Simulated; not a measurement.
Computed with DFT PBE, scalar-relativistic, plane waves, PAW. All cells share a 420 eV cutoff and Γ-centred k meshes spaced at most about 0.3 Å⁻¹ (about 0.25 or finer for metals, 2π included). No spin polarisation.

Temperature and zero-point effects are left out.

Question: Order these relaxed structures of Al₂In₃Sb₂P by energy, lowest first, with the energy over the lowest of them.
A.

Space group P-6m2 (No. 187). a = 4.556 Å, b = 4.556 Å, c = 13.903 Å, α = 90.00°, β = 90.00°, γ = 120.00°
```json
{"atom": "Al", "site": "2g", "symmetry": "3m.", "x": "0.0000", "y": "0.0000", "z": "0.8249"}
{"atom": "In", "site": "2h", "symmetry": "3m.", "x": "0.3333", "y": "0.6667", "z": "0.3847"}
{"atom": "In", "site": "1e", "symmetry": "-6m2", "x": "0.6667", "y": "0.3333", "z": "0.0000"}
{"atom": "Sb", "site": "2i", "symmetry": "3m.", "x": "0.6667", "y": "0.3333", "z": "0.7598"}
{"atom": "P", "site": "1a", "symmetry": "-6m2", "x": "0.0000", "y": "0.0000", "z": "0.0000"}
```

B.

Space group P-4m2 (No. 115). a = 4.204 Å, b = 4.204 Å, c = 13.690 Å, α = 90.00°, β = 90.00°, γ = 90.00°
```csv
atom,site,symmetry,x,y,z
Al,2g,2mm.,0.5000,0.0000,0.9063
In,2g,2mm.,0.0000,0.5000,0.6482
In,1d,-4m2,0.0000,0.0000,0.5000
Sb,2f,2mm.,0.5000,0.5000,0.7879
P,1a,-4m2,0.0000,0.0000,0.0000
```

Answer: B (0 meV/atom), A (159 meV/atom). Counting P or Sb atoms around Al and In (for each partner element, those within 1.25 times its shortest distance or 1.15 times the sum of covalent radii, where it is the nearest in units of that sum or under 1.3; the shortest distance is added where it exceeds 1.18 times the sum of covalent radii; a slash parts the counts of unlike sites): B has Al 4, In 2/8 from 4.9 Å; A has Al 4, In 3/5. Both come from invented guesses.

These runs have no spin–orbit coupling, which can matter for Sb. Cells relaxed within their symmetry can be saddle points. Some candidate types were left out of the draw beforehand, so a known form may be missing.
